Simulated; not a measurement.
All numbers below come from DFT PBE, scalar-relativistic, plane waves, PAW, and for the lanthanide a 4f-in-core norm-conserving potential. All cells share a 660 eV cutoff and Γ-centred k meshes spaced about 0.3 Å⁻¹ or finer (0.25 for metals, 2π included). No spin polarisation.

Relaxed structures of LiPr3N2, with energies over the first row. Coordination counts N atoms around Li and Pr (those within 1.25 times the shortest such distance or 1.15 times the sum of covalent radii, 1.27 where that leaves under three; a plus sign parts nearer from farther groups; the shortest distance is added where it exceeds 1.18 times the sum of covalent radii; a slash parts the counts of unlike sites).

| # | form | sites | V (Å³/atom) | coordination | ΔE (meV/atom) |
| --- | --- | --- | --- | --- | --- |
| 1 | I4/mmm | Li 2a; Pr 4d, 2b; N 4e | 24.3 | Li 2+8 from 3.6 Å, Pr 2/4 | 0 |
| 2 | Amm2 | Li 2b; Pr 2b, 4d; N 2b, 2a | 20.6 | Li 3, Pr 3 | 31 |
| 3 | P3m1 | Li 1b; Pr 1a, 1c, 1b; N 1a, 1c | 26.8 | Li 3+3 from 4.7 Å, Pr 1/3/4 | 31 |

A further structure, relaxed alike:

```cif
data_structure
_symmetry_space_group_name_H-M 'P-3m1'
_symmetry_Int_Tables_number 164
_cell_length_a 3.6647
_cell_length_b 3.6647
_cell_length_c 12.0975
_cell_angle_alpha 90.000
_cell_angle_beta 90.000
_cell_angle_gamma 120.000
_cell_volume 140.71
loop_
_atom_site_label
_atom_site_type_symbol
_atom_site_symmetry_multiplicity
_atom_site_Wyckoff_symbol
_atom_site_fract_x
_atom_site_fract_y
_atom_site_fract_z
_atom_site_occupancy
Li1 Li 1 a 0.00000 0.00000 0.00000 1
Pr1 Pr 2 d 0.33333 0.66667 0.26243 1
Pr2 Pr 1 b 0.00000 0.00000 0.50000 1
N1 N 2 d 0.33333 0.66667 0.63296 1
```

Problem. Place it among the others.

Solution. It is the lowest, 113 meV/atom below row 1, with space group P-3m1 (No. 164) and 23.5 Å³/atom. Counting N atoms around Li and Pr, this cell has Li 6+6 from 4.9 Å, Pr 3/6 and row 1 has Li 2+8 from 3.6 Å, Pr 2/4. Around Li lie 6 Li at 3.66 Å and 6 Pr at 3.82 Å; Pr on a site of symmetry 3m is surrounded by 3 N at 2.47 Å, 9 Pr at 3.57–3.66 Å and 3 Li at 3.82 Å; around Pr on a site of symmetry -3m lie 6 N at 2.66 Å and 12 Pr at 3.57–3.66 Å; around N lie 3 Pr at 2.47 Å and 3 Pr at 2.66 Å.

For metals, differences of a few meV/atom aren't resolved. With atoms moved at random, the further cell came back. Row 1, row 2 and row 3 had no clear such test and can be saddle points. Some candidate types were left out of the draw beforehand, so a known form may be missing.

The lanthanide is trivalent by construction, without f bands, f moments or other valences.

Wall-clock times, where recorded: PBE cell relaxation (4 runs, 6 atoms), 5.4 to 8.2 min each on one thread; PBE phonon run, 22 min on 3 threads. They ran on Intel Xeon Platinum 8175M (Skylake/Cascade Lake). Launch command of the longest: `dft run input.yaml --threads 3 --pin off --max-ram 8448MiB --backend cpu --events-out ev --progress --plain --runs-dir out`. The times give a sense of scale, and aren't a controlled comparison. The hosts were shared, and the program was a development build.
